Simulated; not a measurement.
**CsCuAg3 under compression: one row to predict**

The structure comes from a generated guess, relaxed at this level; another structure or a mixture of phases may lie lower.

Method: DFT PBE, scalar-relativistic, plane waves, PAW. Settings of the last relaxation (5-atom cell): 420 eV, 6×6×6 k points, Gaussian smearing of 0.10 eV, no spin polarisation.

```cif
data_structure
_symmetry_space_group_name_H-M 'P 1'
_symmetry_Int_Tables_number 1
_cell_length_a 5.4722
_cell_length_b 5.4722
_cell_length_c 6.4816
_cell_angle_alpha 90.000
_cell_angle_beta 90.000
_cell_angle_gamma 120.000
_cell_volume 168.09
loop_
_atom_site_label
_atom_site_type_symbol
_atom_site_fract_x
_atom_site_fract_y
_atom_site_fract_z
_atom_site_occupancy
Cs1 Cs 0.00000 0.00000 0.00000 1
Cu1 Cu 0.00000 0.00000 0.50000 1
Ag1 Ag 0.50000 0.00000 0.50000 1
Ag2 Ag 0.00000 0.50000 0.50000 1
Ag3 Ag 0.50000 0.50000 0.50000 1
```

The cell was set to several volumes, with shape and atoms relaxed at each where symmetry leaves them free. Pressure is positive in compression, and energies count from the lowest row. No row has a gap on its mesh.

```
row  V (Å³/atom)  P (GPa)  ΔE (meV/atom)
  1       29.583     3.50           38.5
  2       30.592     2.37           20.2
  3       31.600        ?              ?
  4       32.609     0.65            1.9
  5       33.617     0.00            0.0
  6       34.626    -0.55            1.8
  7       35.634    -1.00            6.8
  8       36.979    -1.48           17.2
```

Problem. Find B = −V·ΔP/ΔV from rows 4 and 6 and from rows 1 and 2, and from the two its slope B′ and its value B0 at zero pressure.

Solution. Rows 4 and 6 give −(32.609 + 34.626)/2 × (-0.55 − (0.65))/(34.626 − 32.609) = 20.0 GPa at a mean pressure of 0.05 GPa. Rows 1 and 2 give −(29.583 + 30.592)/2 × (2.37 − (3.50))/(30.592 − 29.583) = 33.7 GPa at a mean pressure of 2.94 GPa. So B′ = (33.7 − 20.0)/(2.94 − (0.05)) = 4.74 and B0 = 20.0 − 4.74 × (0.05) = 19.8 GPa. A third-order Birch–Murnaghan fit to all the energies gives B0 = 19.7 GPa and B′ = 5.2.

Problem. Estimate the pressure and energy of row 3.

Solution. From row 5, V0 = 33.617 × (1 + (0.00)/19.8) = 33.617 Å³/atom. Murnaghan's form P = (B0/B′)·[(V0/V)^B′ − 1] gives (19.8/4.74) × [(33.617/31.600)^4.74 − 1] = 1.42 GPa; the computed pressure is 1.43 GPa, so the estimate is off by -0.01 GPa. The work of compression from row 4, with the mean of the two pressures, gives ΔE = 1.9 + (1.42 + 0.65)/2 × (32.609 − 31.600)/160.2 × 1000 = 8.4 meV/atom (1 eV/Å³ = 160.2 GPa); the computed value is 8.4 meV/atom.

All volumes keep the k mesh of the relaxed cell. A later test with randomly moved atoms came back to the same energy, though modes that don't fit the test's cell weren't probed.

Wall time of the runs with 5 atoms in the input, where recorded: PBE cell relaxation (2 runs), 17 to 56 s each; PBE fixed-volume relaxation (7 runs), 40 to 49 s each. They ran on one thread of Arm Neoverse V2. Launch command: `dft run input.yaml --threads 1 --pin off --max-ram 2560MiB --backend cpu --events-out ev --progress --plain --runs-dir out`. Each time covers all that its run computed. The hosts were shared, and the program was a development build.
